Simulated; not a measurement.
# CrSe, settings compared

The input file (plane waves):

```yaml
crystal:
  lattice:
    - [0.0, 2.79662819, 2.79662819]
    - [2.79662819, 0.0, 2.79662819]
    - [2.79662819, 2.79662819, 0.0]
  atoms:
    - { symbol: Se, position: [0.25, 0.25, 0.25] }
    - { symbol: Cr, position: [0.0, 0.0, 0.0] }
  symmetry: { tolerance: 0.0003 }
kpoints:
  mp_grid: { grid: [6, 6, 6], shift: [0, 0, 0] }
magnetization:
  spin_polarized: false
scf:
  occupations: { method: cold, width: 0.167 }
hamiltonian:
  pseudopotentials: { kind: paw }
  xc: r2scan
basis:
  ecutwfc: 500
output:
  forces: true
  stress: true
  eigenvalues: true
  write_density: true
  write_potential: true
  elf: true
  volumetric_format: npy
```

Launch command:

```bash
dft run input.yaml --threads 1 --pin off --max-ram 2560MiB --backend cpu --events-out ev --progress --plain --runs-dir out
```

Origin of the cell: a known structure type with other elements, at an estimated volume, so it need not be a known compound.

Output of this run (shortened):

```
Pseudopotentials: kind: paw
Pseudopotential: Se, paw, valence charge 16, recommended cutoff 500 eV (meta_gga), Se.paw
Pseudopotential: Cr, paw, valence charge 14, recommended cutoff 500 eV (meta_gga), Cr.paw
Functional definition: r2SCAN
  exchange = r2scan_x(k0 = k0, k1 = k1, a1 = a1)
  correlation = r2scan_c
Crystal: 2 atoms, lattice volume = 43.746 Å³
Basis set: ecut = 500 eV, 1067 PW (Γ), exchange–correlation on 120×120×120 points (64 copies of the dense FFT grid, shifted against one another)
Bands: 19, of which v1, the nominal top of the filled ones, is band 15 counted from 1 (14 counted from 0)
Symmetry: 24 space group operations
Space group: F-43m (ITA 216), of the structure as read, at distance tolerance 1.1e-3 Å
[… 7 lines left out …]
Initial density: superposition of atomic densities (neutral atoms: chi_scale 0, normalization atom), corrected by the library's trained network
Functional: x = r2scan, c = r2scan; τ floored in thin density (d = 2e-4 eV/Å³)
SCF iter   1: F=—  HF=-8859.878192 eV  Δρ=1.40e-2  dr2=6.44e-2  dr2_τ=2.22e-2
SCF iter   2: F=—  HF=-8859.901508 eV  S|Δr|=    0.00e0  Δρ=9.50e-3  dr2=2.96e-2  dr2_τ=2.08e-3
SCF iter   3: F=—  HF=-8859.900857 eV  S|Δr|=    0.00e0  Δρ=3.57e-3  dr2=2.27e-3  dr2_τ=2.26e-4
SCF iter   4: F=—  HF=-8859.902248 eV  S|Δr|=    0.00e0  Δρ=8.76e-4  dr2=1.55e-4  dr2_τ=2.16e-5
SCF iter   5: F=—  HF=-8859.902041 eV  S|Δr|=    0.00e0  Δρ=4.61e-4  dr2=9.76e-5  dr2_τ=2.61e-6
SCF iter   6: F=—  HF=-8859.902034 eV  S|Δr|=    0.00e0  Δρ=1.39e-4  dr2=1.18e-5  dr2_τ=2.50e-7
SCF iter   7: F=—  HF=-8859.902033 eV  S|Δr|=    0.00e0  Δρ=6.15e-5  dr2=1.71e-6  dr2_τ=3.82e-8
SCF iter   8: F=-8859.902033 eV  HF=-8859.902033 eV  S|Δr|=    0.00e0  Δρ=5.10e-6  dr2=1.09e-8  dr2_τ=3.41e-10
SCF 1 converged in 8 iterations: F = -8859.902033 eV  dr2 = 1.09e-8
SCF converged after 8 iterations
Stability not checked: this state was not tested for a lower state beside it, because cold or Methfessel-Paxton smearing, or corrected tetrahedra, fill the levels in a way that the test cannot read (fill_not_monotonic; […]
Free energy (F): -8859.902033 eV
Harris-Foulkes:  -8859.902033 eV  (|F-HF|=3.27e-9)
Internal energy: -8859.914514 eV  (E = F + TS)
E sigma→0 (E₀):  -8859.906193 eV
Entropy (-TS):   0.012481 eV (6.241 meV/atom)
Fermi energy:    9.518543 eV
--- Per-component energies (eV) ---
  E_band       = -676.799789
  E_kinetic    = 461.318455
  E_local      = -4329.975107  (includes V_loc(G=0)·N_el)
  E_nonlocal   = -511.707058
  E_hartree    = 2016.616596
  E_xc         = -233.322716
  E_vxc        = -302.035754  (∫ρ·V_xc dr)
  E_paw        = -3130.740332  (= ΣΔE_a)
  E_vpaw       = -45.139529  (= ΣTr[D̂ρ^β])
  E_aug_tail   = 0.000024  (compensation charges beyond the density's cutoff)
  E_vtau       = 17.510528  (kinetic-family band-sum trace: ∫τ·v_τ [+ j·A + Jᵃ·Aᵃ] dr)
  E_ewald      = -3130.067277
  E_core_change = -2.037098  (= ΣΔE_core)
  E_smearing   = 0.012481  (= −TS)
  Σ components = -8859.902033   (vs F -8859.902033, Δ=0.00e0)
--- Forces (eV/Å), atoms counted from 1 ---
  atom   1  Se    -0.000000     0.000000    -0.000000
  atom   2  Cr     0.000000     0.000000     0.000000
  max |Σ_I F_I| component: 1.39e-17 eV/Å
--- Stress (GPa, compression-positive) ---
       -8.364763       0.000000      -0.000000
        0.000000      -8.364763      -0.000000
       -0.000000      -0.000000      -8.364763
  P = ⅓ Tr σ = -8.3648 GPa (-83.648 kbar)
```

The same input was run again with these changes:

1. `scf.occupations.method` cold → gaussian; `scf.occupations.width` 0.167 → 0.01; `scf.eigensolver.kind` default → davidson; `basis.precision` default → f64
2. `scf.initial_density.chi_scale` default → 0.1; `hamiltonian.hubbard` default → { sites: [{ species: Cr, l: d, u_eff: 4.0 }], double_counting: fll }
3. `basis.ecutwfc` 500 → "550 eV"; `hamiltonian.hubbard` default → { sites: [{ species: Cr, l: d, u_eff: 4.0 }], double_counting: fll }
4. `kpoints.mp_grid.grid` [6, 6, 6] → [1, 1, 1]; `scf.max_iter` default → 80

```json
{"run": "base", "end": "converged", "SCF iterations": "8", "P (GPa)": "-8.36", "max force component (eV/Å)": "0.000", "moment (μB)": "–", "ΔE(σ→0) (meV/atom)": "0"}
{"run": "1", "end": "converged", "SCF iterations": "8", "P (GPa)": "-8.20", "max force component (eV/Å)": "0.000", "moment (μB)": "–", "ΔE(σ→0) (meV/atom)": "-2.99"}
{"run": "2", "end": "converged", "SCF iterations": "13", "P (GPa)": "7.74", "max force component (eV/Å)": "0.000", "moment (μB)": "–", "ΔE(σ→0) (meV/atom)": "–"}
{"run": "3", "end": "converged", "SCF iterations": "13", "P (GPa)": "7.74", "max force component (eV/Å)": "0.000", "moment (μB)": "–", "ΔE(σ→0) (meV/atom)": "–"}
{"run": "4", "end": "converged", "SCF iterations": "11", "P (GPa)": "-10.38", "max force component (eV/Å)": "0.000", "moment (μB)": "–", "ΔE(σ→0) (meV/atom)": "1075.75"}
```

Energies are compared only where functional, datasets, charge and starting cell are the same.

Not properties of the system: run 4 (one k-point for a small cell).

Caveats of the base run: no spin polarisation, so a magnetic state may lie lower; the k mesh is coarse if the cell is a metal; wide smearing.

Time of the base run: 3.9 s of wall time on 1 CPU thread(s) of a shared host, from the program's own first density.
